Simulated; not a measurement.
Input and command of a calculation (plane waves; scalar-relativistic PAW potentials unless the input names others):

```yaml
crystal:
  lattice:
    - [4.5099192677, 0.0, 0.0]
    - [-2.2549596338, 3.9057046548, 0.0]
    - [0.0, 0.0, 32.0]
  atoms:
    - { symbol: Gd, position: [0.0, 0.0, 0.5048677112], spin: 7.64 }
    - { symbol: Te, position: [0.3333333333, 0.6666666667, 0.5561084358] }
    - { symbol: I, position: [0.3333333333, 0.6666666667, 0.4390238531] }
  periodic: [true, true, false]
basis:
  ecutwfc: 420
kpoints:
  mp_grid: { grid: [9, 9, 1] }
hamiltonian:
  xc: pbe
  dispersion: d3bj
scf:
  occupations: { method: gaussian, width: 0.02 }
  lower_state_search: "off"
  n_extra_bands: 8
output:
  forces: true
  eigenvalues: true
  stress: true
magnetization:
  spin_polarized: true
```

```bash
dft run input.yaml --threads 4 --pin off --max-ram 10240MiB --backend cpu --events-out ev --progress --plain --runs-dir out
```

Abridged log:
```
Warning: the band count 34 (scf.n_extra_bands) hosts the net moment |M| = 7.6400 μB (N_el = 51) but caps the reachable moment at 2·n_bands − N_el = 17.0000 μB, below the 36 bands that the automatic rule leaves for it — a moment growing past the seed, or the majority channel's smearing tail, pins there with fewer empty majority states than that count leaves; raise or omit scf.n_extra_bands unless the cap is intended
Basis set: ecut = 420 eV, 11009 PW (Γ), exchange–correlation on 64×64×432 points (8 copies of the dense FFT grid, shifted against one another)
Bands: 34, of which v1, the nominal top of the filled ones, is band 26 counted from 1 (25 counted from 0)
Symmetry: 6 space group operations
k-points: 12 of 81 (time reversal used)
SCF iter   1: F=—  HF=-23827.250767 eV  |F-HF|=—  |Δ(HF+E_count)|=         —  Δρ=6.64e-2 (↑5.39e-2 ↓6.64e-2)  dr2=3.13e0  dr2_m=1.85e1  M=7.000 μB ∫|m|=7.513 μB  β_m=1.00  ethr=3.10e-3  ⟨swp⟩=15.1  Hψ=5289  notcnv=0
spin=Collinear: Resta preconditioning applied to the charge; magnetization (m = ρ↑ − ρ↓) channel mixes plain (no charge-response kernel on spin).
SCF iter   2: F=—  HF=-23824.021435 eV  |F-HF|=—  |Δ(HF+E_count)|=    3.23e0  Δρ=4.06e-2 (↑5.61e-3 ↓4.06e-2)  dr2=1.49e1  dr2_m=1.93e0  M=5.806 μB ∫|m|=6.030 μB  β_m=0.30  ethr=3.10e-3  ⟨swp⟩=4.5  Hψ=1956  notcnv=0  defer=53
spin=Collinear: LDOS preconditioning applied to the charge; magnetization (m = ρ↑ − ρ↓) channel mixes plain (no charge-response kernel on spin).
SCF iter   3: F=—  HF=-23827.438969 eV  |F-HF|=—  |Δ(HF+E_count)|=    3.42e0  Δρ=1.77e-2 (↑7.80e-3 ↓1.77e-2)  dr2=1.63e0  dr2_m=7.65e-1  M=7.000 μB ∫|m|=7.207 μB  β_m=1.00  ethr=3.10e-3  ⟨swp⟩=3.8  Hψ=1799  notcnv=0  defer=55
SCF iter   4: F=—  HF=-23827.601443 eV  |F-HF|=—  |Δ(HF+E_count)|=   1.62e-1  Δρ=3.22e-3 (↑3.22e-3 ↓2.87e-3)  dr2=1.87e-1  dr2_m=8.15e-4  M=7.000 μB ∫|m|=7.167 μB  β_m=0.30  ethr=3.10e-3  ⟨swp⟩=3.8  Hψ=1472  notcnv=0  defer=53
SCF iter   5: F=—  HF=-23828.608186 eV  |F-HF|=—  |Δ(HF+E_count)|=    1.01e0  Δρ=2.34e-3 (↑2.34e-3 ↓1.96e-3)  dr2=1.50e-1  dr2_m=4.12e-4  M=7.000 μB ∫|m|=7.148 μB  β_m=0.30  ethr=3.67e-4  ⟨swp⟩=2.9  Hψ=1497  notcnv=0  defer=53
SCF iter   6: F=—  HF=-23829.084178 eV  |F-HF|=—  |Δ(HF+E_count)|=   4.76e-1  Δρ=1.77e-3 (↑1.77e-3 ↓9.56e-4)  dr2=5.04e-2  dr2_m=1.17e-3  M=7.000 μB ∫|m|=7.133 μB  β_m=0.30  ethr=2.93e-4  ⟨swp⟩=3.1  Hψ=1347  notcnv=0  defer=53
SCF iter   7: F=—  HF=-23829.318757 eV  |F-HF|=—  |Δ(HF+E_count)|=   2.35e-1  Δρ=1.40e-3 (↑1.40e-3 ↓5.95e-4)  dr2=2.80e-2  dr2_m=1.13e-3  M=7.000 μB ∫|m|=7.131 μB  β_m=0.30  ethr=9.89e-5  ⟨swp⟩=2.6  Hψ=1677  notcnv=0  defer=53
SCF iter   8: F=—  HF=-23829.434422 eV  |F-HF|=—  |Δ(HF+E_count)|=   1.16e-1  Δρ=1.05e-3 (↑1.05e-3 ↓2.52e-4)  dr2=8.57e-3  dr2_m=1.23e-3  M=7.000 μB ∫|m|=7.124 μB  β_m=0.30  ethr=5.50e-5  ⟨swp⟩=3.2  Hψ=1535  notcnv=0  defer=53
   ...
SCF iter  13: F=—  HF=-23829.548043 eV  |F-HF|=—  |Δ(HF+E_count)|=   3.72e-3  Δρ=1.79e-4 (↑1.79e-4 ↓1.53e-4)  dr2=6.32e-6  dr2_m=1.42e-4  M=7.000 μB ∫|m|=7.112 μB  β_m=0.30  ethr=6.99e-9  ⟨swp⟩=3.1  Hψ=1723  notcnv=0  defer=53
Mixer restart at iter 13: flushing history
spin-set hold released at iteration 13 (site moments contracting): the magnetisation degrees of freedom join the quasi-Newton model from the next iteration; the mixer history was flushed
SCF iter  14: F=—  HF=-23829.549906 eV  |F-HF|=—  |Δ(HF+E_count)|=   1.86e-3  Δρ=1.41e-4 (↑1.41e-4 ↓9.60e-5)  dr2=2.42e-5  dr2_m=7.06e-5  M=7.000 μB ∫|m|=7.112 μB  β_m=0.65  ethr=6.99e-9  ⟨swp⟩=2.9  Hψ=1586  notcnv=0  defer=53
SCF iter  15: F=—  HF=-23829.551824 eV  |F-HF|=—  |Δ(HF+E_count)|=   1.92e-3  Δρ=6.23e-5 (↑5.31e-5 ↓6.23e-5)  dr2=7.59e-5  dr2_m=6.12e-7  M=7.000 μB ∫|m|=7.113 μB  β_m=0.82  ethr=6.99e-9  ⟨swp⟩=3.2  Hψ=1874  notcnv=0  defer=53
SCF iter  16: F=—  HF=-23829.551814 eV  |F-HF|=—  |Δ(HF+E_count)|=   1.02e-5  Δρ=2.53e-5 (↑2.53e-5 ↓1.44e-5)  dr2=6.07e-6  dr2_m=1.62e-6  M=7.000 μB ∫|m|=7.112 μB  β_m=0.86  ethr=6.99e-9  ⟨swp⟩=3.0  Hψ=1592  notcnv=0  defer=53
SCF iter  17: F=—  HF=-23829.551816 eV  |F-HF|=—  |Δ(HF+E_count)|=   2.41e-6  Δρ=1.93e-5 (↑1.93e-5 ↓1.71e-5)  dr2=7.69e-6  dr2_m=2.18e-8  M=7.000 μB ∫|m|=7.112 μB  β_m=0.70  ethr=6.99e-9  ⟨swp⟩=3.2  Hψ=1696  notcnv=0  defer=53
SCF iter  18: F=—  HF=-23829.551814 eV  |F-HF|=—  |Δ(HF+E_count)|=   2.07e-6  Δρ=5.08e-6 (↑4.07e-6 ↓5.08e-6)  dr2=5.82e-7  dr2_m=7.11e-8  M=7.000 μB ∫|m|=7.112 μB  β_m=0.66  ethr=6.99e-9  ⟨swp⟩=3.2  Hψ=1609  notcnv=0  defer=53
SCF iter  19: F=-23829.551814 eV  HF=-23829.551814 eV  |F-HF|=7.50e-8  |Δ(HF+E_count)|=   3.18e-8  Δρ=3.40e-6 (↑7.36e-7 ↓3.40e-6)  dr2=8.08e-8  dr2_m=1.89e-8  M=7.000 μB ∫|m|=7.112 μB  β_m=0.64  ethr=1.96e-10  ⟨swp⟩=18.8  Hψ=5555  notcnv=0
SCF iter  20: F=-23829.551814 eV  HF=-23829.551814 eV  |F-HF|=3.50e-9  |Δ(HF+E_count)|=  9.71e-10  Δρ=6.74e-7 (↑2.84e-7 ↓6.74e-7)  dr2=4.92e-9  dr2_m=7.08e-10  M=7.000 μB ∫|m|=7.112 μB  ethr=1.58e-10  ⟨swp⟩=3.6  Hψ=2867  notcnv=0
SCF 1 converged in 20 iterations: F = -23829.551814 eV  dr2 = 4.92e-9
SCF converged after 20 iterations
an eigenvalue changed by more than its tolerance at an iteration that met the thresholds in force, so the SCF went on 1 time: the last check found none over its tolerance
Magnetization: 7.0000 μB (29.0000 up, 22.0000 down)
Absolute magnetization: 7.1124 μB (∫|ρ↑−ρ↓|, with the PAW one-centre terms)
Spin contamination: 0.0176 ħ² per cell (⟨S²⟩ above its minimum at these occupations)
Per-site moments (μB) at R_I (Å): [(6.93720021, 1.26929521), (-0.02381976, 1.26929521), (-0.00968090, 1.38167514)]
Free energy (F): -23829.551814 eV
Harris-Foulkes:  -23829.551814 eV  (|F-HF|=3.50e-9)
Internal energy: -23829.551814 eV  (E = F + TS)
E sigma→0 (E₀):  -23829.551814 eV
Fermi energy:    -5.553645 eV
  E_disp       = -0.716971  (pairwise vdW)
--- Forces (eV/Å), atoms counted from 1 ---
  atom   1  Gd     0.00000000     0.00000000     0.00073002
  atom   2  Te     0.00000000     0.00000000    -0.00034754
  atom   3  I      0.00000000     0.00000000    -0.00035857
--- 2D stress c σ (N/m, compression-positive) ---
       -2.616613       0.000000       0.000000
        0.000000      -2.616613       0.000000
        0.000000       0.000000       0.000000
  P = ½ c Tr σ = -2.6166 N/m
```

Apart from outputs and empty bands, the input differs from a reference run on usual settings in scf.n_extra_bands: left out → 8. The reference, at the same geometry (not necessarily relaxed), gave largest force 0.001 eV/Å, gap on the mesh 0.92 eV. This run converged in 20 SCF iterations with the reference's energy to 0.01 meV/atom, largest force 0.001 eV/Å, gap on the mesh 0.92 eV.

Spin-orbit coupling is left out, which matters for the bands of heavy elements. Without a Hubbard U the f levels lie too near the Fermi level, so gaps, band edges and the localisation of f electrons are unreliable. The sheet is a generated trial structure of the 1H type, which may not exist.

It took 44 s on 4 threads of Intel(R) Xeon(R) Processor @ 2.70GHz (shared host), peak memory 1.1 GiB.
